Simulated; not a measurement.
An input:

```yaml
crystal:
  lattice:
    - [-1.8547528527, 1.8547528527, 1.8547528527]
    - [1.8547528527, -1.8547528527, 1.8547528527]
    - [1.8547528527, 1.8547528527, -1.8547528527]
  atoms:
    - { symbol: Sb, position: [0.0, 0.0, 0.0] }
hamiltonian:
  xc: lda
  pseudopotentials:
    kind: paw_fr
    paw:
      Sb: "pseudopotentials/Sb.paw"
basis:
  ecutwfc: 420
  fft_grid_basis: typed
kpoints:
  mp_grid: { grid: [12, 12, 12], shift: [0, 0, 0] }
magnetization:
  noncollinear: true
  spin_orbit: true
scf:
  occupations: { method: fermi_dirac, width: 0.1 }
```

and its output:

```
Warning: the record states the generating functional pbe (its physics header spells it `PBE`), which answers neither for hamiltonian.xc's functional nor for the lda family's — results may be inconsistent (PPs are generated against a specific XC)
Engine: dft, aarch64-unknown-linux-gnu
Pseudopotentials: kind: paw_fr
Pseudopotential: Sb, paw_fr, valence charge 15, recommended cutoff 420 eV (normal) 
Functional definition: SPW92
  exchange = slater_x
  correlation = pw_c
non-collinear run that drives no moment, with spin-orbit: no starting moment large enough to seed its density (crystal.atoms[].spin), no starting occupations that ask for one, no magnetisation constraint and no magnetic field, so the semilocal B_xc is pinned to zero
Crystal: 1 atoms, lattice volume = 25.522 Å³
Basis set: ecut = 420 eV, 531 PW (Γ)
Bands: 24, of which v1, the nominal top of the filled ones, is band 15 counted from 1 (14 counted from 0)
Symmetry: 48 space group operations + 48 with time reversal
Magnetic group: BNS 229.141 (UNI 1643), of the structure as read, at distance tolerance 2.9e-5 Å
k-points: 72 of 1728
Projection manifold: j_resolved (fully-relativistic pseudo-atomic orbitals)
Non-local potential: Sb, projectors of the file, l = 0: 2, l = 1: 4, l = 2: 4, l = 3: 4
PAW form: soft (Blöchl's): semilocal exchange-correlation on the pseudo side does not see the compensation charge
PAW frozen core: Sb, regenerated for the run's functional, and the local potential with it (the file was generated under x = pbe(κ = 0.804, μ = 0.2195149727645171), c = pbe(β = 0.06672455060314922))
PAW one-centre angular grid: Sb, 590 points (default); XC on 64 Gauss nodes
Initial density: superposition of atomic densities (chi_scale 0.1, normalization cell)
Initial wavefunctions: pseudopotential atomic-orbital guess
Functional: x = slater, c = lda
SCF iter   1: F=—  HF=-6337.968242 eV  |F-HF|=—  |Δ(HF+E_count)|=         —  Δρ=8.93e-3  dr2=1.80e-2  dr2_m=0.00e0 (ungated)  ethr=3.10e-3  |M|=0.00e0 ∫|m|=0.00e0 μB  |m|>n=0.0e0 m-floor=0.0e0 τ_xc=0.0e0  β_m=0.30  ⟨swp⟩=8.5  Hψ=5471  notcnv=0  defer=60
spin=Noncollinear: Kerker preconditioning applied to the charge; magnetization (m_x, m_y, m_z) channels mix plain (no charge-response kernel on spin).
SCF iter   2: F=—  HF=-6337.964470 eV  |F-HF|=—  |Δ(HF+E_count)|=   3.77e-3  Δρ=7.46e-3  dr2=1.33e-2  dr2_m=0.00e0 (ungated)  ethr=1.20e-4  |M|=0.00e0 ∫|m|=0.00e0 μB  |m|>n=0.0e0 m-floor=0.0e0 τ_xc=0.0e0  β_m=0.49  ⟨swp⟩=1.2  Hψ=1163  notcnv=0  defer=114
SCF iter   3: F=—  HF=-6337.960459 eV  |F-HF|=—  |Δ(HF+E_count)|=   4.01e-3  Δρ=2.61e-3  dr2=8.18e-4  dr2_m=0.00e0 (ungated)  ethr=8.88e-5  |M|=0.00e0 ∫|m|=0.00e0 μB  |m|>n=0.0e0 m-floor=0.0e0 τ_xc=0.0e0  β_m=0.64  ⟨swp⟩=2.0  Hψ=1542  notcnv=0  defer=114
SCF iter   4: F=—  HF=-6337.959788 eV  |F-HF|=—  |Δ(HF+E_count)|=   6.70e-4  Δρ=9.78e-4  dr2=1.32e-4  dr2_m=0.00e0 (ungated)  ethr=5.45e-6  |M|=0.00e0 ∫|m|=0.00e0 μB  |m|>n=0.0e0 m-floor=0.0e0 τ_xc=0.0e0  β_m=0.82  ⟨swp⟩=2.0  Hψ=1313  notcnv=0  defer=114
SCF iter   5: F=—  HF=-6337.959787 eV  |F-HF|=—  |Δ(HF+E_count)|=   7.73e-7  Δρ=3.52e-4  dr2=1.89e-5  dr2_m=0.00e0 (ungated)  ethr=8.79e-7  |M|=0.00e0 ∫|m|=0.00e0 μB  |m|>n=0.0e0 m-floor=0.0e0 τ_xc=0.0e0  β_m=0.91  ⟨swp⟩=1.0  Hψ=771  notcnv=0  defer=114
SCF iter   6: F=—  HF=-6337.959779 eV  |F-HF|=—  |Δ(HF+E_count)|=   8.79e-6  Δρ=1.22e-4  dr2=3.54e-6  dr2_m=0.00e0 (ungated)  ethr=1.26e-7  |M|=0.00e0 ∫|m|=0.00e0 μB  |m|>n=0.0e0 m-floor=0.0e0 τ_xc=0.0e0  β_m=0.95  ⟨swp⟩=2.6  Hψ=1316  notcnv=0  defer=114
SCF iter   7: F=—  HF=-6337.959777 eV  |F-HF|=—  |Δ(HF+E_count)|=   1.86e-6  Δρ=4.68e-5  dr2=5.03e-7  dr2_m=0.00e0 (ungated)  ethr=2.36e-8  |M|=0.00e0 ∫|m|=0.00e0 μB  |m|>n=0.0e0 m-floor=0.0e0 τ_xc=0.0e0  β_m=0.98  ⟨swp⟩=2.2  Hψ=1325  notcnv=0  defer=114
SCF iter   8: F=-6337.959776 eV  HF=-6337.959776 eV  |F-HF|=2.68e-9  |Δ(HF+E_count)|=   2.99e-7  Δρ=3.19e-6  dr2=3.04e-9  dr2_m=0.00e0 (ungated)  ethr=6.67e-10  |M|=0.00e0 ∫|m|=0.00e0 μB  |m|>n=0.0e0 m-floor=0.0e0 τ_xc=0.0e0  ⟨swp⟩=3.0  Hψ=1875  notcnv=0
SCF 1 converged in 8 iterations: F = -6337.959776 eV  dr2 = 3.04e-9
SCF converged after 8 iterations
Magnetization: |M| = 0.0000 μB,  M = (+0.0000, +0.0000, +0.0000) μB
Absolute magnetization: 0.0000 μB (∫|m|)
  site 0: m = (+0.0000, +0.0000, +0.0000) μB, |m| = 0.0000 μB  (R = 1.33 Å)
Free energy (F): -6337.959776 eV
Harris-Foulkes:  -6337.959776 eV  (|F-HF|=2.68e-9)
Internal energy: -6337.942504 eV  (E = F + TS)
E sigma→0 (E₀):  -6337.951140 eV
Entropy (-TS):   -0.017272 eV (-17.272 meV/atom)
Fermi energy:    12.137302 eV
--- Per-component energies (eV) ---
  E_band       = -135.419142
  E_kinetic    = 209.052329
  E_local      = -1396.512650  (includes V_loc(G=0)·N_el)
  E_nonlocal   = 366.295949
  E_hartree    = 639.071045
  E_xc         = -138.706984
  E_vxc        = -98.281611  (∫ρ·V_xc dr)
  E_paw        = -4428.436022  (= ΣΔE_a)
  E_vpaw       = -494.112558  (= ΣTr[D̂ρ^β])
  E_aug_tail   = -0.000002  (compensation charges beyond the density's cutoff)
  E_ewald      = -1589.271863
  E_core_change = 0.565694  (= ΣΔE_core)
  E_smearing   = -0.017272  (= −TS)
  E_closure    = -0.000000  (closes the sum)
  Σ components = -6337.959776   (vs F -6337.959776, Δ=0.00e0)
```

Command:

```sh
dft run input.yaml --threads 2 --pin off --max-ram 5120MiB --backend cpu --events-out ev --progress --plain --runs-dir out
```

On 2 threads of Arm Neoverse V1 (shared host) this took about 3 s of wall time and 5.6 s of CPU time.
